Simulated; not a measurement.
Method: DFT PBE, scalar-relativistic, plane waves, PAW. The screen uses 420 eV, coarse Γ-centred meshes (up to 0.6 Å⁻¹ on the start cell), Gaussian smearing of 0.15 eV, tolerances of 0.08 eV/Å and 0.8 GPa and 16 steps at most, with the symmetry of each start kept. Magnetic atoms start with parallel moments. Energies are free energies per atom, good to about 0.1 eV/atom between metallic cells, end volumes are rough, and groups of ends are read at 0.1 Å.

Two unrelaxed guesses for Li3TiO3:

A.

```
CELL_PARAMETERS angstrom
4.26246 0.00000 0.00000
0.00000 4.26246 0.00000
0.00000 0.00000 4.26246
ATOMIC_POSITIONS crystal
Li 0.00000 0.50000 0.50000
Li 0.50000 0.00000 0.50000
Li 0.50000 0.50000 0.00000
Ti 0.00000 0.00000 0.00000
O 0.50000 0.00000 0.00000
O 0.00000 0.50000 0.00000
O 0.00000 0.00000 0.50000
```

B.

```
CELL_PARAMETERS angstrom
4.12000 0.00000 0.00000
0.00000 4.12000 0.00000
0.00000 0.00000 4.21000
ATOMIC_POSITIONS crystal
Li 0.00000 0.00000 0.00000
Li 0.00000 0.50000 0.50000
Li 0.50000 0.00000 0.50000
Ti 0.50000 0.50000 0.00000
O 0.00000 0.50000 0.00000
O 0.50000 0.00000 0.00000
O 0.00000 0.00000 0.50000
```

**Question.** Which is lower as given, and which after relaxing?

**Answer.** As given, A is lower by 0.33 eV/atom. Relaxed, A is lower by 0.32 eV/atom, so the order holds. A goes from Pm-3m at 11.1 Å³/atom to Pm-3m at 9.5 Å³/atom and gains 0.09 eV/atom. B goes from P4/mmm at 10.2 Å³/atom to P4/mmm at 10.8 Å³/atom and gains 0.10 eV/atom. The closest pair in A goes from Li–O and Ti–O at 2.13 Å to Li–O and Ti–O at 2.03 Å. The closest pair in B goes from Li–O and Ti–O at 2.06 Å to Li–O and Ti–O at 1.93 Å. At the end: counting O atoms around Li and Ti (those within 1.25 times the shortest such distance or 1.15 times the sum of covalent radii; a slash parts the counts of unlike sites), A has Li 4, Ti 6 and B has Li 2/4, Ti 4.

Other magnetic orders may lie lower.

Time and hardware: of two of the runs behind this (PBE cell relaxation; inputs of 7 atoms), the shorter needed 27 s of wall time and the longer 73 s, on one thread of Intel Xeon at 2.5 GHz (Skylake/Cascade Lake). Launch command: `dft run input.yaml --threads 1 --pin off --max-ram 2560MiB --backend cpu --events-out ev --progress --plain --runs-dir out`. The hosts were shared, so the times are rough. The program was a development build.
